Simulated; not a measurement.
Theory: DFT PBE, scalar-relativistic, plane waves, PAW. Cutoff 420 eV, Γ-centred meshes of about 0.25 Å⁻¹ or finer for metals and 0.3 Å⁻¹ for insulators (2π included), Gaussian smearing. No spin polarisation.

Temperature and zero-point effects are left out.

Compare these two cells of SiGe₃Pt, each relaxed at this level.

A.

```yaml
crystal:
  lattice:
    - [4.05771, 0.00000, 0.00000]
    - [-2.02886, 3.51408, 0.00000]
    - [0.00000, 0.00000, 7.63419]
  atoms:
    - { symbol: Si, position: [0.00000, 0.00000, 0.44835] }
    - { symbol: Ge, position: [0.66667, 0.33333, 0.54466] }
    - { symbol: Ge, position: [0.66667, 0.33333, 0.87986] }
    - { symbol: Ge, position: [0.00000, 0.00000, 0.12576] }
    - { symbol: Pt, position: [0.33333, 0.66667, 0.00137] }
```

B.

```yaml
crystal:
  lattice:
    - [6.36878, 0.00000, 0.00000]
    - [-3.18439, 5.51552, 0.00000]
    - [0.00000, 0.00000, 7.88337]
  atoms:
    - { symbol: Si, position: [0.63935, 0.00000, 0.83333] }
    - { symbol: Si, position: [0.00000, 0.63935, 0.16667] }
    - { symbol: Si, position: [0.36065, 0.36065, 0.50000] }
    - { symbol: Ge, position: [0.06750, 0.06750, 0.00000] }
    - { symbol: Ge, position: [0.30925, 0.79471, 0.62398] }
    - { symbol: Ge, position: [0.51454, 0.20529, 0.04269] }
    - { symbol: Ge, position: [0.79471, 0.30925, 0.37602] }
    - { symbol: Ge, position: [0.20529, 0.51454, 0.95731] }
    - { symbol: Ge, position: [0.69075, 0.48546, 0.70936] }
    - { symbol: Ge, position: [0.48546, 0.69075, 0.29064] }
    - { symbol: Ge, position: [0.93250, 0.00000, 0.33333] }
    - { symbol: Ge, position: [0.00000, 0.93250, 0.66667] }
    - { symbol: Pt, position: [0.66111, 0.66111, 0.00000] }
    - { symbol: Pt, position: [0.33889, 0.00000, 0.33333] }
    - { symbol: Pt, position: [0.00000, 0.33889, 0.66667] }
```

Question: Which is lower in energy, and by how much?

Answer: A is lower, by 10 meV/atom. A has space group P3m1 (No. 156), 21.8 Å³/atom and no gap on its mesh; B has space group P3_121 (No. 152), 18.5 Å³/atom and no gap. The shortest distance is 2.46 Å (Si–Ge) in A and 2.47 Å (Si–Ge) in B. A holds Ge–Ge pairs (shortest 2.56 Å); B holds Ge–Ge units of three or more atoms (shortest 2.55 Å). The lower one is the more open, so pressure narrows the difference. In A, Si is surrounded by 4 Ge at 2.46 Å; around Ge on its first site lie 3 Si at 2.46 Å and 1 Ge at 2.56 Å; Pt is surrounded by 6 Ge at 2.52–2.53 Å; 2 more sites not described. In B, Si has 2 Ge at 2.47 Å, 2 Pt at 2.59 Å, 2 Ge at 2.86 Å and 2 Ge at 3.10 Å; around Ge on a site of symmetry 2 lie 2 Ge at 2.55 Å, 1 Pt at 2.59 Å, 2 Ge at 2.73 Å and 2 Si at 2.86 Å; around Pt lie 5 Ge at 2.59–2.60 Å and 2 Si at 2.59 Å; 1 more site not described. Both come from trial cells of a structure search.

The k mesh leaves some 4 meV/atom of noise in the energy of each metallic cell. Spin–orbit coupling, which can matter for Pt, is left out. With atoms moved at random, A came back. B had no clear such test and can be a saddle point.

Wall time of the runs, where recorded: PBE cell relaxation (2 runs, 5 to 15 atoms), 2.9 to 9.9 min each on one thread; PBE phonon run, 19 min on 3 threads. They ran on Intel Xeon at 2.5 GHz (Skylake/Cascade Lake). Launch command of the longest: `dft run input.yaml --threads 3 --pin off --max-ram 7680MiB --backend cpu --events-out ev --progress --plain --runs-dir out`. This isn't a like-for-like benchmark. The hosts were shared, so the times are rough. The program was a development build.
